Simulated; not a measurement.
Ligand exchange: C2H5NO + B(CH3)2(OH) → C2H4O2 + B(CH3)2(NH2)

Species: C2H5NO (acetamide) `CC(N)=O`, singlet; B(CH3)2(OH), singlet; C2H4O2 (acetic acid) `CC(=O)O`, singlet; B(CH3)2(NH2), singlet. The partners trade NH2 for OH: C–NH2 and B–OH bonds give way to C–OH and B–NH2.

Shapes, held fixed at every level: PBE0-D4/def2-TZVP. Flexible molecules stand in one conformer, not always the lowest. Programs: an electronic-structure code. The zero-point and thermal change to 298 K, harmonic and unscaled (PBE0-D4/def2-TZVP), is +1.3 kJ/mol.

```json
{"level": "HF/def2-SVP", "kind": "Hartree–Fock", "ΔH(298 K) (kJ/mol)": "+10.9", "less CCSD(T)/CBS estimate": "+2.6", "core time (sum over the molecules)": "–"}
{"level": "HF/def2-TZVPP", "kind": "Hartree–Fock", "ΔH(298 K) (kJ/mol)": "+11.1", "less CCSD(T)/CBS estimate": "+2.8", "core time (sum over the molecules)": "–"}
{"level": "r2SCAN-D4/def2-TZVPP", "kind": "meta-GGA", "ΔH(298 K) (kJ/mol)": "+10.1", "less CCSD(T)/CBS estimate": "+1.8", "core time (sum over the molecules)": "35 s"}
{"level": "BHLYP-D4/def2-TZVPP", "kind": "global hybrid", "ΔH(298 K) (kJ/mol)": "+11.3", "less CCSD(T)/CBS estimate": "+3.0", "core time (sum over the molecules)": "22 s"}
{"level": "PBE0-D4/def2-TZVPP", "kind": "global hybrid", "ΔH(298 K) (kJ/mol)": "+9.1", "less CCSD(T)/CBS estimate": "+0.8", "core time (sum over the molecules)": "21 s"}
{"level": "wB97M-V/def2-TZVPP", "kind": "range-separated hybrid", "ΔH(298 K) (kJ/mol)": "+8.2", "less CCSD(T)/CBS estimate": "-0.1", "core time (sum over the molecules)": "82 s"}
{"level": "wB97X-V/def2-TZVPP", "kind": "range-separated hybrid", "ΔH(298 K) (kJ/mol)": "+8.7", "less CCSD(T)/CBS estimate": "+0.4", "core time (sum over the molecules)": "60 s"}
{"level": "CCSD(T)/CBS estimate", "kind": "coupled cluster or CI", "ΔH(298 K) (kJ/mol)": "+8.3", "less CCSD(T)/CBS estimate": "0.0", "core time (sum over the molecules)": "12 min"}
```

The highest level, CCSD(T)/CBS estimate, gives ΔH(298 K) = +8.3 kJ/mol; the levels span +8.2 to +11.3. The column of differences is taken from that level and isn't an error. No measured value is set beside it here. The CBS estimate extrapolates MP2 from def2-TZVPP and def2-QZVPP and adds CCSD(T) − MP2 in the triple-zeta set, cores frozen. Core time is wall time times threads, on shared x86 and Arm servers, and rough.

The exchange is mildly endothermic at every level, so the amide and borinic acid pairing is favoured in enthalpy over the carboxylic acid and aminoborane. The preference probably reflects boron's strong affinity for oxygen together with the amide resonance lost on the carbon side, where nitrogen donates its lone pair to the carbonyl better than oxygen does. Nitrogen is also the better π donor to the empty boron p orbital, so the aminoborane recovers part of that loss, which suggests why the net enthalpy is small.

Hartree–Fock already comes within +2.8 kJ/mol of the coupled-cluster value in the larger basis, as expected when the number of bonds and electron pairs is conserved and much of the correlation energy cancels. The density functionals show no steady drift with the share of exact exchange: PBE0 lies below r2SCAN, but BHLYP lies above both. With so small an enthalpy, hydrogen bonding or acid–base association in solution could shift the balance, and the gas-phase values don't settle the position of equilibrium there.

Time and hardware: 32 of the runs behind this (inputs of 8 to 12 atoms) took 1.1 s to 3.3 min of wall time each (median 4.5 s), on 2 to 4 threads of Arm Neoverse V1 (where recorded). Among them: PBE0-D4/def2-TZVPP single point (4 runs), 1.1 to 3.4 s each; BHLYP-D4/def2-TZVPP single point (4 runs), 1.1 to 3.5 s each; r2SCAN-D4/def2-TZVPP single point (4 runs), 1.6 to 6 s each; wB97X-V/def2-TZVPP single point (4 runs), 2.8 to 10 s each; CCSD(T)/def2-TZVPP single point (4 runs), 15 to 93 s each; PBE0-D4/def2-TZVP vibrational analysis (4 runs), 43 s to 3.3 min each. This isn't a like-for-like benchmark. Some hosts were shared, so the times are rough. The program was a development build.
